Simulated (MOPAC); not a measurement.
# How the settings of MOPAC move a run on Na2Te

Simulated with MOPAC 23.2.5. This is a test of settings. The cell was built from a prototype and was relaxed with r2SCAN in plane waves (unnamed code). Not every such cell is a known phase. All runs are without spin polarisation.

Space group Fm-3m (No. 225), cubic; a = 7.278 Å in the conventional setting, 32.13 Å³ an atom. Te is surrounded by 8 Na at 3.15 Å; Na is surrounded by 4 Te at 3.15 Å.

The base run uses PM7 on a cluster of 96 atoms.

```
PM7 1SCF GRADIENTS AUX(PRECISION=6) THREADS=1
crystal as a cluster of 2x2x2 conventional cells

Te 7.278161 1 0.000000 1 0.000000 1
Na 9.097702 1 1.819540 1 1.819540 1
Na 12.736782 1 5.458621 1 5.458621 1
Te 10.917242 1 3.639081 1 0.000000 1
Na 12.736782 1 5.458621 1 1.819540 1
Na 1.819540 1 9.097702 1 5.458621 1
Te 10.917242 1 0.000000 1 3.639081 1
Na 12.736782 1 1.819540 1 5.458621 1
Na 1.819540 1 5.458621 1 9.097702 1
Te 0.000000 1 0.000000 1 0.000000 1
Na 1.819540 1 1.819540 1 1.819540 1
Na 5.458621 1 5.458621 1 5.458621 1
Te 3.639081 1 3.639081 1 0.000000 1
Na 5.458621 1 5.458621 1 1.819540 1
Na 9.097702 1 9.097702 1 5.458621 1
Te 7.278161 1 7.278161 1 0.000000 1
Na 9.097702 1 9.097702 1 1.819540 1
Na 12.736782 1 12.736782 1 5.458621 1
Te 10.917242 1 10.917242 1 0.000000 1
Na 12.736782 1 12.736782 1 1.819540 1
Na 1.819540 1 1.819540 1 5.458621 1
Te 3.639081 1 0.000000 1 3.639081 1
Na 5.458621 1 1.819540 1 5.458621 1
[... 59 lines left out ...]
Na 5.458621 1 12.736782 1 9.097702 1
Na 9.097702 1 1.819540 1 12.736782 1
Te 0.000000 1 3.639081 1 10.917242 1
Na 1.819540 1 5.458621 1 12.736782 1
Na 5.458621 1 9.097702 1 1.819540 1
Te 3.639081 1 7.278161 1 10.917242 1
Na 5.458621 1 9.097702 1 12.736782 1
Na 9.097702 1 12.736782 1 1.819540 1
Te 7.278161 1 10.917242 1 10.917242 1
Na 9.097702 1 12.736782 1 12.736782 1
Na 12.736782 1 1.819540 1 1.819540 1
Te 0.000000 1 10.917242 1 10.917242 1
Na 1.819540 1 12.736782 1 12.736782 1
Na 5.458621 1 1.819540 1 1.819540 1
Tv 14.556323 1 0.000000 1 0.000000 1
Tv 0.000000 1 14.556323 1 0.000000 1
Tv 0.000000 1 0.000000 1 14.556323 1
```

Command: `mopac run.mop`. It took 2.2 s on 1 thread of Arm Neoverse V1, with other jobs on the host, peak memory 0.03 GiB.

It converged with a gap of 10.92 eV. MOPAC's gap is a Hartree-Fock orbital gap, usually far wider than a measured one, and its energy is the heat of formation.

Each further run moved one setting: method (Hamiltonian); CUTOFP (reach of the lattice sums in Å); SCFCRT (SCF criterion); cluster (size of the cluster in conventional cells). Changes are from the base run, which isn't itself converged in every setting; energies of another Hamiltonian, functional, basis or charge aren't compared.

```tsv
setting	how it ended	gap change (eV)	energy change (meV/atom)	time (s)
method = PM6-ORG	refused	–	–	0.05
method = RM1	refused	–	–	0.05
method = PM6-D3H4	converged	-4.70	–	2.5
CUTOFP = 10	converged	0.07	-23.1	1.3
SCFCRT = 1e-2 (poor on purpose)	converged	0.00	0.0	2.1
cluster = 1x1x1 (poor on purpose)	converged	-0.01	-82.0	0.2
```

With method = PM6-ORG nothing was computed: the Hamiltonian has no parameters for an element here. With method = RM1 nothing was computed: the Hamiltonian has no parameters for an element here. SCFCRT = 1e-2 changes nothing that matters here.

The end of the log, shortened, for method = PM6-ORG:

```
    T2 =     0.0000000     14.5563230      0.0000000
    T3 =     0.0000000      0.0000000     14.5563230
          CARTESIAN COORDINATES
    NO.       ATOM           X           Y           Z
          DATA ARE NOT AVAILABLE FOR ELEMENT NO. 52
          Parameters for some elements are missing
           Empirical Formula: Te32 Na64  =    96 atoms
 *     Error and normal termination messages reported in this calculation     *
 * Parameters for some elements are missing                                   *
 * JOB ENDED NORMALLY                                                         *
 TOTAL JOB TIME:             0.01 SECONDS
 == MOPAC DONE ==
```

No spin-orbit coupling is included; it can move band edges with weight on the heavy atoms by tenths of an eV.
